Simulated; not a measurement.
Crystal: AgAu.

```
Ag Au
1.0
     3.05738    0.00000    0.00000
     0.00000    3.05738    0.00000
     0.00000    0.00000    4.29529
Ag Au
1 1
Direct
  0.00000 0.00000 0.00000
  0.50000 0.50000 0.50000
```

The cell was built by a generator and needn't be a form met in nature.

Program: an electronic-structure code. Alike in all runs: potentials or basis built-in PAW; no spin polarisation; cell as given; k mesh 5 × 5 × 3; smearing fermi-dirac 0.05 eV; the mesh is coarse, so values aren't converged.

Order these runs on this cell by their pressure, lowest first.
A. level HSEsol; cutoff (eV) 420; points for each segment of the path 4
B. level B3LYP; cutoff (eV) 420
C. level r2SCANh; cutoff (eV) 500
D. level HSE03; cutoff (eV) 420; points for each segment of the path 4
E. level HF; cutoff (eV) 420

A (-14.4 GPa), C (-11.9 GPa), D (-10.2 GPa), B (-4.9 GPa), E (2.1 GPa).

Caveats: all runs use coarse meshes; the PAW data sets come from PBE, with cores solved anew for the run's functional, which leaves a small shift of forces and pressure; the thresholds are loose for stress.

Run times: 5 timed runs behind this (inputs of 2 atoms) took 9.1 s to 3.4 min of wall time each (median 24 s), on 2 threads of various AMD EPYC and Intel Xeon processors, plus one NVIDIA H100 GPU for 3 of the runs. The hosts were shared with other jobs. The program was a development build.
